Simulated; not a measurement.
Input and command of a calculation (plane waves; scalar-relativistic PAW potentials unless the input names others):

```yaml
crystal:
  lattice:
    - [3.3104690865, 1.9113002182, 2.6185276853]
    - [-3.3104690865, 1.9113002182, 2.6185276853]
    - [0.0, -3.8226004364, 2.6185276853]
  atoms:
    - { symbol: Si, position: [0.5, 0.2628311778, 0.7371688222] }
    - { symbol: Si, position: [0.7371688222, 0.5, 0.2628311778] }
    - { symbol: Si, position: [0.2628311778, 0.7371688222, 0.5] }
    - { symbol: Cl, position: [0.1780887608, 0.1780887608, 0.1780887608] }
    - { symbol: Cl, position: [0.8219112392, 0.8219112392, 0.8219112392] }
basis:
  ecutwfc: 420
kpoints:
  mp_grid: { grid: [12, 11, 13] }
hamiltonian:
  xc: pbe
scf:
  occupations: { method: gaussian, width: 0.1 }
  max_iter: 80
output:
  forces: true
  eigenvalues: true
  stress: true
```

```bash
dft run input.yaml --threads 1 --pin off --max-ram 2560MiB --backend cpu --events-out ev --progress --plain --runs-dir out
```

Abridged log:
```
Warning: crystal.symmetry: narrowed to the stabiliser of the k-point mesh — unitary ops 6 → 1; excluded 5 operations that carry a point of the 12×11×13 mesh (shift [0, 0, 0]) off the mesh (the run samples exactly the mesh kpoints.mp_grid names, as under crystal.symmetry.detect: false, and its converged state has the mesh's symmetry, not the crystal's; ε∞, the Born charges and the force constants of a linear response (`dielectric:` by the response, `phonons.method: dfpt`) are averaged over those of the crystal's operations that the state keeps within a tolerance, where `mesh_tensors`, `unaverag ...
Basis set: ecut = 420 eV, 1941 PW (Γ), exchange–correlation on 64×64×64 points (8 copies of the dense FFT grid, shifted against one another)
Bands: 18, of which v1, the nominal top of the filled ones, is band 13 counted from 1 (12 counted from 0)
Symmetry: 1 space group operations
k-points: 859 of 1716 (time reversal used)
SCF iter   1: F=—  HF=-4063.986428 eV  |F-HF|=—  |Δ(HF+E_count)|=         —  Δρ=3.20e-3  dr2=1.22e-2  ethr=1.77e-3  ⟨swp⟩=5.9  Hψ=87478  notcnv=0
SCF iter   2: F=—  HF=-4063.983988 eV  |F-HF|=—  |Δ(HF+E_count)|=   2.44e-3  Δρ=1.78e-3  dr2=3.92e-3  ethr=4.70e-5  ⟨swp⟩=2.0  Hψ=32335  notcnv=0
SCF iter   3: F=—  HF=-4063.983679 eV  |F-HF|=—  |Δ(HF+E_count)|=   3.10e-4  Δρ=3.45e-4  dr2=2.15e-4  ethr=1.51e-5  ⟨swp⟩=2.6  Hψ=25842  notcnv=0
SCF iter   4: F=—  HF=-4063.983713 eV  |F-HF|=—  |Δ(HF+E_count)|=   3.45e-5  Δρ=9.91e-5  dr2=1.68e-5  ethr=8.27e-7  ⟨swp⟩=2.6  Hψ=24993  notcnv=0
SCF iter   5: F=—  HF=-4063.983724 eV  |F-HF|=—  |Δ(HF+E_count)|=   1.08e-5  Δρ=3.07e-5  dr2=1.39e-6  ethr=6.45e-8  ⟨swp⟩=2.0  Hψ=24294  notcnv=0
SCF iter   6: F=-4063.983725 eV  HF=-4063.983725 eV  |F-HF|=1.36e-8  |Δ(HF+E_count)|=   1.64e-6  Δρ=8.04e-6  dr2=8.02e-8  ethr=3.85e-10  ⟨swp⟩=4.8  Hψ=77098  notcnv=0
SCF 1 converged in 6 iterations: F = -4063.983725 eV  dr2 = 8.02e-8
SCF converged after 6 iterations
Free energy (F): -4063.983725 eV
Harris-Foulkes:  -4063.983725 eV  (|F-HF|=1.36e-8)
Internal energy: -4063.967986 eV  (E = F + TS)
E sigma→0 (E₀):  -4063.975856 eV
Entropy (-TS):   -0.015739 eV (-3.148 meV/atom)
Fermi energy:    6.456290 eV
--- Forces (eV/Å), atoms counted from 1 ---
  atom   1  Si     0.00530647    -0.00814349    -0.00034779
  atom   2  Si     0.00503165     0.00919012    -0.00012859
  atom   3  Si    -0.00720447     0.00078392     0.00039504
  atom   4  Cl    -0.00219473    -0.00008242    -0.00712875
  atom   5  Cl    -0.00094297    -0.00174740     0.00720946
--- Stress (GPa, compression-positive) ---
       -0.034939      -0.002241      -0.001018
       -0.002241      -0.047750       0.003826
       -0.001018       0.003826       0.021380
  P = ⅓ Tr σ = -0.0204 GPa (-0.204 kbar)
```

One setting here is unusual or wrong in general: a mesh that breaks the symmetry (kpoints.mp_grid.grid: [12, 12, 12] → [12, 11, 13]). For this cell it did little harm to the result: the run converged in 6 SCF iterations with an energy at zero smearing 0.11 meV/atom above the reference's, pressure -0.02 GPa, largest force 0.010 eV/Å, no gap on the mesh. The program drops the symmetry operations that the mesh breaks, which leaves more k-points to solve, 859 here. A reference run on usual settings, whose relaxation ended at this geometry, converged, and the end of its own relaxation has pressure -0.03 GPa, largest force 0.007 eV/Å, no gap on the mesh.

It took 62 s on 1 thread of Intel(R) Xeon(R) 6975P-C (Granite Rapids) (shared host), peak memory 1.5 GiB.